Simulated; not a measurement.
The calculation used DFT PBE, scalar-relativistic, plane waves, PAW. Settings: cutoff 420 eV, Γ-centred meshes spaced at most about 0.3 Å⁻¹ (2π included), Gaussian smearing. No spin polarisation in the final relaxations.

All energies are static (0 K, no zero-point motion).

Two forms of PdPt2Se6 were relaxed alike.

A.

```
CELL_PARAMETERS angstrom
3.75003 0.00000 0.00000
-1.87502 3.24762 0.00000
0.00000 0.00000 18.86590
ATOMIC_POSITIONS crystal
Pd 0.00000 0.00000 0.00000
Pt 0.00000 0.00000 0.32901
Pt 0.00000 0.00000 0.67099
Se 0.33333 0.66667 0.06907
Se 0.33333 0.66667 0.39836
Se 0.33333 0.66667 0.74028
Se 0.66667 0.33333 0.25972
Se 0.66667 0.33333 0.60164
Se 0.66667 0.33333 0.93093
```

B.

```
CELL_PARAMETERS angstrom
3.24711 1.87472 6.24876
-3.24711 1.87472 6.24876
0.00000 -3.74944 6.24876
ATOMIC_POSITIONS crystal
Pd 0.00000 0.00000 0.00000
Pt 0.66672 0.66672 0.66672
Pt 0.33328 0.33328 0.33328
Se 0.59677 0.26391 0.93012
Se 0.26391 0.93012 0.59677
Se 0.93012 0.59677 0.26391
Se 0.06988 0.40323 0.73609
Se 0.73609 0.06988 0.40323
Se 0.40323 0.73609 0.06988
```

**Question.** Which placement of the atoms is lower in energy, and by how much?

**Answer.** They are level within the accuracy (under 1 meV/atom apart). The two share one framework of sites and differ in which element sits where. A has Pd and Pt ordered on cadmium iodide sites, space group P-3m1 (No. 164), 25.5 Å³/atom and a gap of 0.42 eV on its mesh; B has Pd and Pt ordered on cadmium iodide sites, space group R-3 (No. 148), 25.4 Å³/atom and a gap of 0.56 eV. Counting Se atoms around Pd and Pt (those within 1.25 times the shortest such distance or 1.15 times the sum of covalent radii, 1.27 where that leaves under three), A and B both have Pd 6, Pt 6. Both come from invented guesses.

Weakly bound directions are ill-defined at this level, which has no dispersion term (P-3m1, R-3), and this can change margins and order among such cells. Spin–orbit coupling, which can matter for Pt, is left out. Kohn–Sham gaps at this level usually fall short of measured ones. Cells relaxed within their symmetry can be saddle points.

Cost: of two of the runs behind this (PBE cell relaxation; inputs of 9 atoms), the shorter needed 78 s of wall time and the longer 8.4 min, on one thread of Arm Neoverse V2. Launch command: `dft run input.yaml --threads 1 --pin off --max-ram 2560MiB --backend cpu --events-out ev --progress --plain --runs-dir out`. The hosts were shared, so the times are rough. The program was a development build.
